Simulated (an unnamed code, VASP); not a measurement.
One calculation of Si3S, two programs

The input POSCAR:

```
Si3S
1.0
    0.0000000000      3.0964273323      3.0964273323
    3.0964273323      0.0000000000      3.0964273323
    3.0964273323      3.0964273323      0.0000000000
Si S
3 1
Direct
    0.5000000000      0.5000000000      0.5000000000
    0.2500000000      0.2500000000      0.2500000000
    0.7500000000      0.7500000000      0.7500000000
    0.0000000000      0.0000000000      0.0000000000
```

File INCAR.step1:

```
SYSTEM = Si3S
PREC     = Accurate       ! precision mode
ENCUT    = 600            ! plane-wave cutoff, eV
ISMEAR   = 0              ! smearing method
SIGMA    = 0.1            ! smearing width, eV
LREAL    = .False.        ! projectors in reciprocal space
LASPH    = .True.         ! aspherical terms in the spheres
NELM     = 100            ! most SCF steps
GGA      = PE             ! functional
ALGO     = Normal         ! electronic algorithm
EDIFF    = 1E-4           ! SCF threshold, eV
LWAVE    = .True.         ! write WAVECAR
LCHARG   = .False.        ! write CHGCAR
```

The input INCAR.step2:

```
SYSTEM = Si3S
PREC     = Accurate       ! precision mode
ENCUT    = 600            ! plane-wave cutoff, eV
EDIFF    = 1E-6           ! SCF threshold, eV
ISMEAR   = 0              ! smearing method
SIGMA    = 0.1            ! smearing width, eV
LREAL    = .False.        ! projectors in reciprocal space
LASPH    = .True.         ! aspherical terms in the spheres
NELM     = 100            ! most SCF steps
ALGO     = Normal         ! electronic algorithm
ISIF     = 3              ! what is computed and relaxed
LWAVE    = .False.        ! write WAVECAR
LCHARG   = .False.        ! write CHGCAR
METAGGA  = R2SCAN         ! meta-GGA
LMIXTAU  = .True.       
IBRION   = 2              ! ionic algorithm
NSW      = 100            ! ionic steps
EDIFFG   = -0.01          ! ionic threshold
ISTART   = 1
```

File KPOINTS:

```
Automatic mesh
0
Gamma
  12 12 12
  0 0 0
```

Input for the unnamed code:

```yaml
crystal:
  lattice:
    - [0.0, 3.0964273323, 3.0964273323]
    - [3.0964273323, 0.0, 3.0964273323]
    - [3.0964273323, 3.0964273323, 0.0]
  atoms:
    - { symbol: Si, position: [0.5, 0.5, 0.5] }
    - { symbol: Si, position: [0.25, 0.25, 0.25] }
    - { symbol: Si, position: [0.75, 0.75, 0.75] }
    - { symbol: S, position: [0.0, 0.0, 0.0] }
basis:
  ecutwfc: 500
kpoints:
  mp_grid: { grid: [12, 12, 12] }
hamiltonian:
  xc: r2scan
scf:
  occupations: { method: gaussian, width: 0.1 }
output:
  forces: true
  stress: true
  eigenvalues: true
relax:
  adjacent_minimum: "off"
  f_tol: 0.01
  max_steps: 80
  cell: { stress_tol: 0.05 }
```

Alike in both runs: task relaxation of cell and atoms; functional r2SCAN; k mesh 12 × 12 × 12; occupations gaussian, width 0.1 eV; no spin polarisation.

|  | VASP | unnamed code |
| --- | --- | --- |
| version | VASP 6.6.1 | unnamed code |
| potentials or method | VASP PAW PBE potentials, release 64 (Si, S) | scalar-relativistic, plane waves, PAW |
| plane-wave cutoff (eV) | 600 | 500 |
| valence electrons in the cell | 18 | 18 |

```csv
,VASP,unnamed code,unnamed code less VASP
"gap on the k mesh at the Fermi level, each at its own relaxed structure (eV)",none,none,-
relaxed volume (Å³/atom),14.99,14.99,+0.004
relaxed cell length with the largest relative difference (Å),4.393,4.394,+0.0004
```

A gap of «none» marks a metal or a gap that the smearing closes.

Caveats: the PAW data sets were made with another functional, which shifts forces and pressure a little (VASP).
